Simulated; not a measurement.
**Pressure against volume in Zn2Cd3Se**

It was reached by relaxing an invented guess, and it needn't be the stable form of this composition.

These are results of DFT PBE, scalar-relativistic, plane waves, PAW, not measurements. The final run on the 6-atom cell used 420 eV, a Γ-centred 8×8×4 mesh, 0.10 eV smearing and no spin polarisation.

```
Zn Cd Se
1.0
     4.26594    0.00000    0.00000
     0.00000    4.26594    0.00000
     0.00000    0.00000    7.86493
Zn Cd Se
2 3 1
Direct
  0.50000 0.00000 0.73137
  0.00000 0.50000 0.26863
  0.00000 0.50000 0.75279
  0.50000 0.50000 0.50000
  0.50000 0.00000 0.24721
  0.00000 0.00000 0.00000
```

The cell was set to several volumes, with shape and atoms relaxed at each where symmetry leaves them free. Pressure is positive in compression, and energies count from the lowest row. No row has a gap on its mesh.

| row | V (Å³/atom) | P (GPa) | ΔE (meV/atom) |
| --- | --- | --- | --- |
| 1 | 20.992 | 6.97 | 54.4 |
| 2 | 21.708 | 4.71 | 28.5 |
| 3 | 22.423 | ? | ? |
| 4 | 23.139 | 1.27 | 2.7 |
| 5 | 23.855 | -0.02 | 0.0 |
| 6 | 24.570 | -1.10 | 2.6 |
| 7 | 25.286 | -1.99 | 9.6 |
| 8 | 26.240 | -2.92 | 24.4 |

Problem. Find B = −V·ΔP/ΔV from rows 4 and 6 and from rows 1 and 2, and from the two its slope B′ and its value B0 at zero pressure.

Solution. Rows 4 and 6 give −(23.139 + 24.570)/2 × (-1.10 − (1.27))/(24.570 − 23.139) = 39.5 GPa at a mean pressure of 0.08 GPa. Rows 1 and 2 give −(20.992 + 21.708)/2 × (4.71 − (6.97))/(21.708 − 20.992) = 67.4 GPa at a mean pressure of 5.84 GPa. So B′ = (67.4 − 39.5)/(5.84 − (0.08)) = 4.84 and B0 = 39.5 − 4.84 × (0.08) = 39.1 GPa. A third-order Birch–Murnaghan fit to all the energies gives B0 = 39.5 GPa and B′ = 5.2.

Problem. Estimate the pressure and energy of row 3.

Solution. From row 5, V0 = 23.855 × (1 + (-0.02)/39.1) = 23.843 Å³/atom. Murnaghan's form P = (B0/B′)·[(V0/V)^B′ − 1] gives (39.1/4.84) × [(23.843/22.423)^4.84 − 1] = 2.80 GPa; the computed pressure is 2.83 GPa, so the estimate is off by -0.03 GPa. The work of compression from row 4, with the mean of the two pressures, gives ΔE = 2.7 + (2.80 + 1.27)/2 × (23.139 − 22.423)/160.2 × 1000 = 11.8 meV/atom (1 eV/Å³ = 160.2 GPa); the computed value is 11.7 meV/atom.

All volumes keep the k mesh of the relaxed cell. A structure relaxed within its symmetry needn't be a true minimum.

Wall-clock times with 6 atoms in the input, where recorded: PBE fixed-volume relaxation (7 runs), 2.1 to 3.2 min each; PBE cell relaxation (2 runs), 55 s to 3.9 min each. They ran on one thread of AMD EPYC 7R43 (Zen 3). Launch command: `dft run input.yaml --threads 1 --pin off --max-ram 2560MiB --backend cpu --events-out ev --progress --plain --runs-dir out`. The times give a sense of scale, and aren't a controlled comparison. The hosts were shared, and the program was a development build.
